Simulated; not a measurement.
**Charge transition levels of C started on a Sr site in cubic perovskite SrTiO3**

Supercell of 40 atoms (a = 7.783 Å, b = 7.783 Å, c = 7.783 Å, α = 90.00°, β = 90.00°, γ = 90.00°), the single k point (¼, ¼, ¼) without its symmetry partners, the program with PAW and plane waves, without spin–orbit coupling. Each charge state was relaxed with PBEsol; other functionals are single points on PBEsol atoms; where several starts ran, each row takes the lowest. The valence top and gap of the host come from its small cell on a dense mesh, with the band extrema sought between the mesh points, lined up by the mean potential. Energies hold the monopole and alignment terms (assumed dielectric constant 300) and put the Fermi level at the host's valence top.

PBEsol (host gap 1.85 eV):

```csv
charge,energy less that of q = +2 (eV),moment (μB),nearest atoms to the placed atom or the middle of the vacant sites (Å)
+2,0.000,0 (no spin),"O 1.29, O 1.29, O 1.30, Ti 2.13, O 3.10, O 3.12"
+1,1.656,1.0,"O 1.38, O 1.38, O 1.39, Ti 2.18, O 3.08, O 3.10"
0,3.097,0 (no spin),"O 1.36, O 1.36, Ti 2.58, O 2.70, O 2.71, O 2.76"
−1*,5.652,1.0,"O 1.19, O 2.62, O 2.77, O 2.77, O 2.77, O 2.83"
```

Problem. Where do the PBEsol transition levels lie? A level (q/q′) is [E(q′) − E(q)]/(q − q′).

Solution. Among the charges computed, from the valence top: (+2/0) at 1.55 eV; (0/−1) at 2.55 eV (with a starred state), above the gap. The state +1 is never the lowest among those computed.

Problem. With a host gap of 3.37 eV, estimate where HSE06 puts the levels of the charges +2, 0.

Solution. Among the charges computed, from the valence top: (+2/0) at 2.43 eV, across charges that are missing here (it is a level only if those are never the lowest).

HSE06 (host gap 3.37 eV):

```
charge  energy less that of q = +2 (eV)  moment (μB)  nearest atoms to the placed atom or the middle of the vacant sites (Å)
    +2                            0.000  0 (no spin)                         O 1.29, O 1.29, O 1.30, Ti 2.13, O 3.10, O 3.12
     0                            4.868  0 (no spin)                         O 1.36, O 1.36, Ti 2.58, O 2.70, O 2.71, O 2.76
```

* the charge sits partly or wholly in a band of the host, so this cell can't place a level with this state, and a match or miss with it says little.

A level within a few tenths of an eV of an edge may be shallow, or near the edge only because that functional's gap is too small. A cell of this size at one k point can't place a shallow carrier.

Semilocal functionals tend to spread a hole or an electron that a hybrid traps, and a hybrid on PBEsol atoms lacks the distortion that traps it.

Each state relaxed from few starts and may have missed a lower structure; the structure can change with the charge, also beyond the atoms listed.

The alignment term reaches 1.06 eV here, and the levels are uncertain by a good part of that.

The ideal cubic host may itself distort around the defect, which enters these energies.

By PBEsol the host's top filled band at this k point lies 0.20 eV below the valence top and its lowest empty band 0.56 eV above the conduction edge. A charge in those bands shifts the levels by as much, and the point-charge term doesn't apply to it.

A level outside the gap means that one of its two charge states isn't stable for a Fermi level in the gap, in this cell.

Carbon on the Sr site behaves as a two-electron redox centre rather than a simple substitute for Sr. In the +2 state its three short C–O distances, 1.29 to 1.30 Å, are those of a carbonate-like unit, with carbon formally tetravalent. In the neutral state only two short contacts remain, at 1.36 Å, and the next oxygen is at 2.70 Å. This suggests divalent carbon that holds the two added electrons in a lone pair.

Losing one C–O bond probably also explains why +1 is skipped in PBEsol. There the single electron enters a still three-coordinate unit and merely stretches its bonds, whereas the second pays for the rearrangement by completing the lone pair.

The (+2/0) level lies high in the gap with both functionals, and its larger distance from the valence top in HSE06 probably reflects in part a lower valence edge. The picture is thus of a deep double donor, not a source of free electrons. Whether carbon prefers this site to a Ti or interstitial one is not shown.

Wall-clock times, where recorded: PBEsol single point (5 runs), 0.3 to 2.8 s each on 7 to 8 threads, plus one NVIDIA GB300 GPU for 3 of the runs; HSE06 single point (7 runs), 3.9 s to 6.1 min each on 2 to 8 threads, plus one NVIDIA GB300 GPU for 2 of the runs; PBEsol relaxation (4 runs, 40 atoms), 55 s to 3.6 min each on 7 threads. They ran on 2 to 8 threads of Arm Neoverse V2 (where recorded), plus one NVIDIA GB300 GPU for 5 of the runs. Launch command of the longest: `dft run in.yaml --threads 7 --pin off --max-ram 26600MiB --runs-dir r --events-out ev --progress --plain`. Each time covers all that its run computed. Some machines were shared, and the program was a development build.
